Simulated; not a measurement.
The calculation used an electronic-structure code, DFT PBE, scalar-relativistic, plane waves, PAW. Settings: cutoff 420 eV, Γ-centred meshes spaced at most about 0.3 Å⁻¹, and about 0.25 Å⁻¹ or finer for metals (2π included), Gaussian smearing. No spin polarisation.

These are static total energies at zero pressure.

**Question.** Order these relaxed structures of CuMo₇ by energy, lowest first, with the energy over the lowest of them.
A.

```xyz
8
Lattice="-3.1346 3.1346 3.1346 3.1346 -3.1346 3.1346 3.1346 3.1346 -3.1346" Properties=species:S:1:pos:R:3 pbc="T T T"
Cu    0.0000    0.0000    0.0000
Mo    3.1346    0.0000    0.0000
Mo    1.5673    1.5673    1.5673
Mo    0.0000    0.0000    3.1346
Mo   -1.5673    1.5673    1.5673
Mo    1.5673   -1.5673    1.5673
Mo    0.0000    3.1346    0.0000
Mo    1.5673    1.5673   -1.5673
```

B.

```xyz
8
Lattice="3.1868 0.0000 0.0000 0.0000 3.1868 0.0000 0.0000 0.0000 12.0889" Properties=species:S:1:pos:R:3 pbc="T T T"
Cu    0.0000    0.0000    0.0000
Mo    1.5934    1.5934   10.6760
Mo    1.5934    1.5934    1.4130
Mo    0.0000    0.0000    2.8969
Mo    1.5934    1.5934    4.4759
Mo    0.0000    0.0000    6.0445
Mo    1.5934    1.5934    7.6130
Mo    0.0000    0.0000    9.1920
```

C.

```xyz
8
Lattice="4.9831 0.0000 0.0000 0.0000 4.9831 0.0000 0.0000 0.0000 4.9831" Properties=species:S:1:pos:R:3 pbc="T T T"
Cu    0.0000    0.0000    0.0000
Mo    0.0000    2.4915    3.7457
Mo    0.0000    2.4915    1.2374
Mo    2.4915    1.2374    0.0000
Mo    2.4915    3.7457    0.0000
Mo    3.7457    0.0000    2.4915
Mo    1.2374    0.0000    2.4915
Mo    2.4915    2.4915    2.4915
```

**Answer.** B (0 meV/atom), C (10 meV/atom), A (30 meV/atom). Forms: B P4/mmm; C Pm-3; A Im-3m. Counting all near atoms (those within 1.25 times the shortest distance at each site; a plus sign parts nearer from farther groups; a slash parts the counts of unlike sites): B has Cu 10+4, Mo 14/8+6; C has Cu 12, Mo 12/2+12; A has Cu 8+6, Mo 8+6. All come from invented guesses. The lowest form computed isn't among them: it has Cu and Mo ordered on bcc sites, space group Cmmm (No. 65), 15.4 Å³/atom and lies 52 meV/atom below the best shown. Even the lowest of the cells shown lies +0.13 eV/atom against the elements.

The k mesh leaves some 4 meV/atom of noise in the energy of each metallic cell. Cells relaxed within their symmetry can be saddle points. Some types were kept out of the candidates beforehand, so the set may lack a known form.
